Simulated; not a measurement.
**Energy ranking of Ga4SbAs structures**

The calculation used DFT PBE, scalar-relativistic, plane waves, PAW. All cells share a 420 eV cutoff and Γ-centred k meshes spaced at most about 0.3 Å⁻¹ (about 0.25 or finer for metals, 2π included). No spin polarisation.

Formation energies are uncorrected and refer to the elements' standard structures at the same level.

These are static total energies at zero pressure. Only the structures computed here compete, so a lower one can exist. Spin–orbit coupling, which can matter for Sb, is left out. As stands nearly free of neighbours here, and without spin polarisation the energy of such atoms comes out too high. The reference form of As is held partly by dispersion forces, which this level lacks.

Invented guesses were relaxed alike, and ends that match in structure were merged. ΔE counts from the first row. Coordination counts As or Sb atoms around Ga (for each partner element, those within 1.25 times its shortest distance or 1.15 times the sum of covalent radii, where it is the nearest in units of that sum or under 1.3; the shortest distance is added where it exceeds 1.18 times the sum of covalent radii; a slash parts the counts of unlike sites). The ends were matched against large subsets of the Crystallography Open Database and the Materials Project, so a missing match doesn't prove that a structure is unreported.

```json
{"#": "1", "reached from": "HoCu4Pd type (F-43m)", "type and space group": "F-43m (No. 216)", "atoms": "6", "Å³/atom": "21.0", "coordination": "Ga 3 from 3.3 Å", "ΔE (meV/atom)": "0", "gap on mesh (eV)": "0.00", "in databases": "no match"}
{"#": "2", "reached from": "TmAlCo4 type (P-6m2)", "type and space group": "P-6m2 (No. 187)", "atoms": "6", "Å³/atom": "22.7", "coordination": "Ga 2 from 3.1 Å/6 from 3.1 Å", "ΔE (meV/atom)": "59", "gap on mesh (eV)": "0.00", "in databases": "no match"}
{"#": "3", "reached from": "random cell", "type and space group": "F-43m (No. 216)", "atoms": "6", "Å³/atom": "36.9", "coordination": "Ga 1", "ΔE (meV/atom)": "515", "gap on mesh (eV)": "0.00", "in databases": "no match"}
{"#": "4", "reached from": "random cell", "type and space group": "P4/mmm (No. 123)", "atoms": "6", "Å³/atom": "62.1", "coordination": "Ga 1", "ΔE (meV/atom)": "679", "gap on mesh (eV)": "0.00", "in databases": "no match"}
```

The lowest: Space group F-43m (No. 216), cubic, a = 7.960 Å. Ga has 6 Ga at 2.80–2.82 Å, 3 As at 3.30 Å and 3 Sb at 3.30 Å; Sb has 12 Ga at 3.30 Å and 4 As at 3.45 Å; around As lie 12 Ga at 3.30 Å and 4 Sb at 3.45 Å. Its energy over the elements is +0.22 eV/atom. It can't be a ground state, since the elements alone are lower. An observed structure of this formula, if there is one, may be missing.

```yaml
crystal:
  lattice:
    - [0.00000, 3.98018, 3.98018]
    - [3.98018, 0.00000, 3.98018]
    - [3.98018, 3.98018, 0.00000]
  atoms:
    - { symbol: Ga, position: [0.37458, 0.37458, 0.87627] }
    - { symbol: Ga, position: [0.87627, 0.37458, 0.37458] }
    - { symbol: Ga, position: [0.37458, 0.37458, 0.37458] }
    - { symbol: Ga, position: [0.37458, 0.87627, 0.37458] }
    - { symbol: Sb, position: [0.75000, 0.75000, 0.75000] }
    - { symbol: As, position: [0.00000, 0.00000, 0.00000] }
```

The second: Space group P-6m2 (No. 187), hexagonal, a = 5.373 Å, c = 5.452 Å. Around Ga on a site of symmetry -6m2 lie 3 Sb at 3.10 Å, 3 As at 3.10 Å and 6 Ga at 3.13 Å; around Ga on a site of symmetry mm2 lie 4 Ga at 2.67–2.71 Å, 2 Ga at 3.13 Å and 2 Sb at 3.14 Å; Sb has 3 As at 3.10 Å and 9 Ga at 3.10–3.14 Å; As has 3 Sb at 3.10 Å and 3 Ga at 3.10 Å. The shortest distance is 2.80 Å (Ga–Ga) in the first and 2.67 Å (Ga–Ga) in the second. Cells relaxed within their symmetry can be saddle points. Some candidate types were left out of the draw beforehand, so a known form may be missing.
